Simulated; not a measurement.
# LaSi2: a relaxation, part 3 of 3

The task, for LaSi2: find the bulk's equilibrium cell.

DFT PBE, scalar-relativistic, plane waves, PAW. Earlier steps stand in the parts before.

## Step 4: The same system, input altered

input.yaml

```yaml
crystal:
  lattice:
    - [-2.1656124198, 2.1656124198, 6.9553542371]
    - [2.1656124198, -2.1656124198, 6.9553542371]
    - [2.1656124198, 2.1656124198, -6.9553542371]
  atoms:
    - { symbol: La, position: [0.0, 0.0, 0.0] }
    - { symbol: La, position: [0.75, 0.25, 0.5] }
    - { symbol: Si, position: [0.4151962493, 0.4151962493, 0.0] }
    - { symbol: Si, position: [0.1651962493, 0.6651962493, 0.5] }
    - { symbol: Si, position: [0.3348037507, 0.8348037507, 0.5] }
    - { symbol: Si, position: [0.5848037507, 0.5848037507, 0.0] }
basis:
  ecutwfc: 420
kpoints:
  mp_grid: { grid: [12, 12, 12] }
hamiltonian:
  xc: pbe
scf:
  occupations: { method: gaussian, width: 0.1 }
  mixing: { algorithm: anderson, beta: 0.001, ndim: 1 }
  max_iter: 80
output:
  forces: true
  eigenvalues: true
  stress: true
```

The run is started by

```
$ dft run input.yaml --threads 4 --pin off --max-ram 10240MiB --backend cpu --events-out ev --progress --plain --runs-dir out
```

Log, cut to the lines that bear on the results:

```text
Warning: RAYON_NUM_THREADS=4 ignored (pool sized by the plan → 4); use --threads N
[...]
Pseudopotentials: kind: paw
Pseudopotential: La, paw, valence charge 11, recommended cutoff 420 eV (normal), La.paw
Pseudopotential: Si, paw, valence charge 4, recommended cutoff 420 eV (normal), Si.paw
Functional definition: PBE
[...]
Crystal: 6 atoms, lattice volume = 130.479 Å³
[...]
  atom   3  Si     0.00000000     0.00000000    -0.00128052
  atom   4  Si     0.00000000     0.00000000    -0.00128052
  atom   5  Si    -0.00000000    -0.00000000     0.00128052
  atom   6  Si     0.00000000     0.00000000     0.00128052
[...]
--- Stress (GPa, compression-positive) ---
        0.024102       0.000000       0.000000
        0.000000       0.024102       0.000000
        0.000000      -0.000000      -0.006404
  P = ⅓ Tr σ = 0.0139 GPa (0.139 kbar)
--- Band table (eV; the first three rows and the last of 163) ---
[... band rows left out ...]
[...]
```

Wall time 32 s (4 threads of Intel Xeon Platinum 8488C (Sapphire Rapids), shared host); peak memory 1.4 GiB.

## Step 5: A look at that input

The program finished normally. That alone doesn't make the input a sound one.

Look at the input: scf.mixing.algorithm is anderson; scf.mixing.beta is 0.001; scf.mixing.ndim is 1. The risk: mixing too weak. The residual crept for many cycles and then fell at once, which so weak a step can't do by itself: the program changed its mixing. Several mixing settings were changed at once, so this run can't tell how much each is to blame.

The way back: delete scf.mixing.algorithm, scf.mixing.beta and scf.mixing.ndim (the default then holds).

| run | ending | energy change | pressure (GPa) | gap (eV) | force (eV/Å) | cycles | time |
| --- | --- | --- | --- | --- | --- | --- | --- |
| step 3 | converged | 0 | 0.0 | 0.00 | 0.00 | - | 49 s |
| altered | converged | 0.0 meV/atom | 0.0 | 0.00 | 0.00 | 36 | 32 s |

The changed mixing doesn't alter the result here (within 0.5 meV/atom).

## Step 6: Summary of results

What follows sums up all 3 parts. Changes of volume or cell count from the first structure of part 1.

| quantity | value |
| --- | --- |
| bulk: relaxed cell (conventional) | a = 4.331 Å, b = 4.331 Å, c = 13.911 Å, α = 90.00°, β = 90.00°, γ = 90.00° |
| bulk: space group (0.01 Å) | I4_1/amd (No. 141) |
| bulk: volume | 21.75 Å³/atom |

The bulk's relaxed volume is 3.6 % larger than at the start. Against the measured lattice constant a of LaSi2, 4.322 Å (a printed reference work, data compilation, original work of 1971), the calculated 4.331 Å is off by +0.2 %. Measured lattice constant c of LaSi2: 13.86 Å (a printed reference work, data compilation, original work of 1971). This calculation gives 13.911 Å (+0.4 %). That is the cell relaxed with PBE, without thermal expansion or zero-point motion. Spin-orbit coupling is left out for La.
